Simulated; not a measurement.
Consider a crystal of Sb₇S in space group Pm-3m (No. 221), with Sb on 3d, 3c and 1b; S on 1a. The guess for Sb₇S was proposed by analogy with related compounds.

Method: DFT PBE, scalar-relativistic, plane waves, PAW. Cutoff 420 eV, Γ-centred mesh, Gaussian smearing, no spin polarisation.

Energies over the elements count from the elements' standard structures at the same level, with no fitted energy shifts.

Question: Predict the relaxed structure.

Answer:

Space group Pm-3m (No. 221). a = 6.138 Å, b = 6.138 Å, c = 6.138 Å, α = 90.00°, β = 90.00°, γ = 90.00°
```tsv
atom	site	symmetry	x	y	z
Sb	3d	4/mm.m	0.5000	0.0000	0.0000
Sb	3c	4/mm.m	0.5000	0.0000	0.5000
Sb	1b	m-3m	0.5000	0.5000	0.5000
S	1a	m-3m	0.0000	0.0000	0.0000
```

Around Sb on a site of symmetry 4/mmm lie 2 S at 3.07 Å and 4 Sb at 3.07 Å; around Sb on a second site of symmetry 4/mmm lie 6 Sb at 3.07 Å; around Sb on a site of symmetry m-3m lie 6 Sb at 3.07 Å; S is surrounded by 6 Sb at 3.07 Å.

Question: Where does its energy lie, and is it a metal?

Answer: The formation energy is +0.10 eV/atom. The gap on the 6×6×6 mesh of the 8-atom cell is 0 eV (a metal). The separate elements lie lower, so it is unstable against them.

The last run used Gaussian smearing of 0.10 eV. These runs have no spin–orbit coupling, which can matter for Sb. The reference form of S is held partly by dispersion forces, which this level lacks. Symmetry constrained the relaxation, so the result can be a saddle point. Another cell of the same search, in R-3m, lies 50 meV/atom lower, so this cell isn't the stable form at this level.

Cost: 3 of the runs behind this (PBE cell relaxation; inputs of 8 to 16 atoms) took 43 s to 29 min of wall time each, on one thread of Intel Xeon at 2.5 GHz (Skylake/Cascade Lake). Launch command: `dft run input.yaml --threads 1 --pin off --max-ram 2560MiB --backend cpu --events-out ev --progress --plain --runs-dir out`. The hosts were shared, so the times are rough. The program was a development build.
